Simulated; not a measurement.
**Structure optimisation: thallium, dhcp**

Theory: DFT, RPBE, plane waves (420 eV) with PAW, scalar-relativistic. (PAW data from PBE, frozen cores regenerated.)

k-point mesh 11×11×3, Fermi-Dirac smearing 0.1 eV, no spin polarisation. Cell and atoms relax.

Starting structure:

```yaml
crystal:
  lattice:
    - [3.4099606388, 0.0, 0.0]
    - [-1.7049803194, 2.9531125391, 0.0]
    - [0.0, 0.0, 11.1369314463]
  atoms:
    - { symbol: Tl, position: [0.0, 0.0, 0.0] }
    - { symbol: Tl, position: [0.0, 0.0, 0.5] }
    - { symbol: Tl, position: [0.3333333333, 0.6666666667, 0.25] }
    - { symbol: Tl, position: [0.6666666667, 0.3333333333, 0.75] }
hamiltonian:
  xc: rpbe
  pseudopotentials:
    kind: paw
    paw:
      Tl: "pseudopotentials/Tl.paw"
basis:
  ecutwfc: 420
  fft_grid_basis: typed
kpoints:
  mp_grid: { grid: [11, 11, 3], shift: [0, 0, 0] }
magnetization:
  spin_polarized: false
scf:
  occupations: { method: fermi_dirac, width: 0.1 }
relax:
  max_steps: 60
  f_tol: 0.01
  cell: {}
```

Q: What cell does the relaxation end in?

A: P6_3/mmc with a = 3.643 Å, c = 11.669 Å (c/a = 3.203); 33.54 Å³ per atom against 28.04 at the start (19.6 %).

Q: How much energy does the relaxation gain?

A: 82.2 meV per atom.

Path of the relaxation (the plane waves are chosen anew near the end, which can shift the energy a little):

```tsv
step	E − E(final) (meV/atom)	V (Å³/atom)	P (GPa)	max force (eV/Å)
0	82.18	28.037	5.82	0.000
1	4.53	32.226	0.88	0.000
2	1.41	33.111	0.27	0.000
3	1.02	33.533	0.01	0.000
4	1.00	33.582	-0.01	0.000
5	0.02	33.582	-0.03	0.000
6	-0.01	33.536	0.00	0.000
7	0.00	33.536	0.00	0.000
```

The RPBE relaxation behind this (4 atoms in its input) took 14 s (wall time) on 2 threads (processor not recorded). The program was a development build.
